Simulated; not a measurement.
Method: DFT PBE, scalar-relativistic, plane waves, PAW. Settings: cutoff 420 eV, Γ-centred meshes spaced at most about 0.3 Å⁻¹ (2π included), Gaussian smearing. No spin polarisation.

Temperature and zero-point effects are left out.

Two forms of AlB2N3 were relaxed alike.

1.

```cif
data_structure
_symmetry_space_group_name_H-M 'P1'
_symmetry_Int_Tables_number 1
_cell_length_a 4.6546
_cell_length_b 4.6547
_cell_length_c 7.5195
_cell_angle_alpha 101.109
_cell_angle_beta 92.880
_cell_angle_gamma 119.997
_cell_volume 136.38
loop_
_atom_site_label
_atom_site_type_symbol
_atom_site_symmetry_multiplicity
_atom_site_Wyckoff_symbol
_atom_site_fract_x
_atom_site_fract_y
_atom_site_fract_z
_atom_site_occupancy
Al1 Al 1 a 0.14021 0.14560 0.88254 1
Al2 Al 1 a 0.55641 0.02106 0.61745 1
B1 B 1 a 0.18639 0.32747 0.54591 1
B2 B 1 a 0.81539 0.51943 0.95396 1
B3 B 1 a 0.47540 0.83923 0.95419 1
B4 B 1 a 0.84609 0.64716 0.54596 1
N1 N 1 a 0.53045 0.56363 0.96567 1
N2 N 1 a 0.89364 0.36027 0.53347 1
N3 N 1 a 0.51509 0.60304 0.53443 1
N4 N 1 a 0.15179 0.80630 0.96643 1
N5 N 1 a 0.74055 0.15181 0.89542 1
N6 N 1 a 0.14840 0.01479 0.60457 1
```

2.

```cif
data_structure
_symmetry_space_group_name_H-M 'Fmm2'
_symmetry_Int_Tables_number 42
_cell_length_a 7.2601
_cell_length_b 8.1489
_cell_length_c 4.7003
_cell_angle_alpha 90.000
_cell_angle_beta 90.000
_cell_angle_gamma 90.000
_cell_volume 278.08
loop_
_atom_site_label
_atom_site_type_symbol
_atom_site_symmetry_multiplicity
_atom_site_Wyckoff_symbol
_atom_site_fract_x
_atom_site_fract_y
_atom_site_fract_z
_atom_site_occupancy
Al1 Al 4 a 0.00000 0.00000 0.66604 1
B1 B 8 c 0.00000 0.33278 0.66688 1
N1 N 4 a 0.00000 0.00000 0.04855 1
N2 N 8 c 0.00000 0.30920 0.97577 1
```

Question: Which would you expect to be lower, and how large is the difference?

Answer: Cell 1 is lower, by 51 meV/atom. Cell 1 has space group P1 (No. 1), 11.4 Å³/atom and a gap of 3.04 eV on its mesh; cell 2 has space group Fmm2 (No. 42), 11.6 Å³/atom and a gap of 3.22 eV. Counting N atoms around Al and B (those within 1.25 times the shortest such distance or 1.15 times the sum of covalent radii; a plus sign parts nearer from farther groups), cell 1 has Al 3+1, B 3 and cell 2 has Al 3, B 3. Origin: cell 1, invented, then shaken at random and relaxed again; cell 2, invented. The lowest form computed isn't among them: it has space group Cm (No. 8), 9.1 Å³/atom and lies 31 meV/atom below the best shown.

Weakly bound directions are ill-defined at this level, which has no dispersion term (P1, Fmm2), and this can change margins and order among such cells. Kohn–Sham gaps at this level usually fall short of measured ones. Cells relaxed within their symmetry can be saddle points. Some structure types and database cells were kept out of the candidates from the start, so a known form may be missing.
